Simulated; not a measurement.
Method: DFT PBE, scalar-relativistic, plane waves, PAW. The screen uses 420 eV, coarse Γ-centred meshes (up to 0.6 Å⁻¹ on the start cell), Gaussian smearing of 0.2 eV, tolerances of 0.08 eV/Å and 0.8 GPa and 16 steps at most, with the symmetry of each start kept. No spin polarisation. Energies are free energies per atom, good to about 0.1 eV/atom between metallic cells, end volumes are rough, and groups of ends are read at 0.1 Å.

Two unrelaxed guesses for Ta5Ti3:

A.

```
Ti Ta
1.0
     4.46617    0.00000    0.00000
    -2.23308    3.86781    0.00000
     0.00000    0.00000    8.62560
Ti Ta
3 5
Direct
  0.50000 0.00000 0.50000
  0.00000 0.50000 0.50000
  0.50000 0.50000 0.50000
  0.00000 0.00000 0.50000
  0.50000 0.00000 0.00000
  0.00000 0.50000 0.00000
  0.50000 0.50000 0.00000
  0.00000 0.00000 0.00000
```

B.

```
Ti Ta
1.0
     3.95558    0.00000    0.00000
     0.00000    3.95558    0.00000
     0.00000    0.00000    8.45468
Ti Ta
3 5
Direct
  0.00000 0.00000 0.50000
  0.50000 0.50000 0.00000
  0.50000 0.50000 0.50000
  0.00000 0.50000 0.25049
  0.00000 0.50000 0.74951
  0.50000 0.00000 0.25049
  0.50000 0.00000 0.74951
  0.00000 0.00000 0.00000
```

Question: Which is lower as given, and which after relaxing?

Answer: As given, B is lower by 4.60 eV/atom. Relaxed, B is lower by 0.46 eV/atom, so the order holds. A goes from P6/mmm at 18.6 Å³/atom to P6/mmm at 19.0 Å³/atom and gains 4.26 eV/atom. B goes from P4/mmm at 16.5 Å³/atom to P4/mmm at 18.1 Å³/atom and gains 0.12 eV/atom. The closest pair in A goes from Ta–Ti, Ta–Ta and Ti–Ti at 2.23 Å to Ta–Ti and Ta–Ta at 2.73 Å. The closest pair in B goes from Ta–Ti, Ta–Ta and Ti–Ti at 2.80 Å to Ta–Ti, Ta–Ta and Ti–Ti at 2.81 Å. At the end: counting all near atoms (those within 1.25 times the shortest distance at each site), A has Ta 8, Ti 8 and B has Ta 12, Ti 12.

Spin–orbit coupling, which can matter for Ta, is left out.

Run times: of two of the runs behind this (PBE cell relaxation; inputs of 8 atoms), the shorter took 44 s of wall time and the longer 85 s, on one thread of Intel Xeon Platinum 8259CL (Skylake/Cascade Lake). Launch command: `dft run input.yaml --threads 1 --pin off --max-ram 2560MiB --backend cpu --events-out ev --progress --plain --runs-dir out`. The hosts were shared, and the program was a development build.
